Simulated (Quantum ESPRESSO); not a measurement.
Runs of Quantum ESPRESSO 7.5 on Ni2C. The cell holds a slab with vacuum, 6 atoms: a = 2.492 Å, b = 2.492 Å, c = 21.302 Å, α = 90.00°, β = 90.00°, γ = 120.00°. The cell was built by a generator and needn't be a form met in nature.

```tsv
level	potentials or basis	cutoff (eV)	form of the LDA correlation	gap on the mesh (eV)	moment (μB)	largest force (eV/Å)
optB86b-vdW	SSSP 1.3 efficiency PBE	748	-	none	2.74	(a)
vdW-DF-cx	SSSP 1.3 efficiency PBE	748	-	none	2.79	0.49
rev-vdW-DF2	SSSP 1.3 efficiency PBE	748	-	none	(b)	0.35
LDA	PseudoDojo 0.4.1 SR LDA standard	1333	PW92	none	(c)	0.74
PBE+D3(BJ)	SSSP 1.3 efficiency PBE	748	-	none	2.81	0.27
```

Alike in all rows: task single point; spin collinear, ferromagnetic start; cell as given; k mesh 10 × 10 × 1; smearing cold 0.15 eV.

Question: Fill in the values left out.

Answer: (a) 0.39; (b) 2.72; (c) 2.60.

Caveats: the potentials were made for another functional, which shifts forces and pressure (some runs).

A k mesh can miss the band edges.

A gap of «none» marks a metal or a gap under the smearing width.

Not every run made on this cell is shown here.

Timing: 5 timed runs behind this (inputs of 6 atoms) needed 5.8 to 17 min of wall time each (median 9.9 min), on one thread of Intel Xeon 6975P-C (Granite Rapids) or Intel Xeon Platinum 8259CL (Skylake/Cascade Lake). The hosts were shared with other jobs.
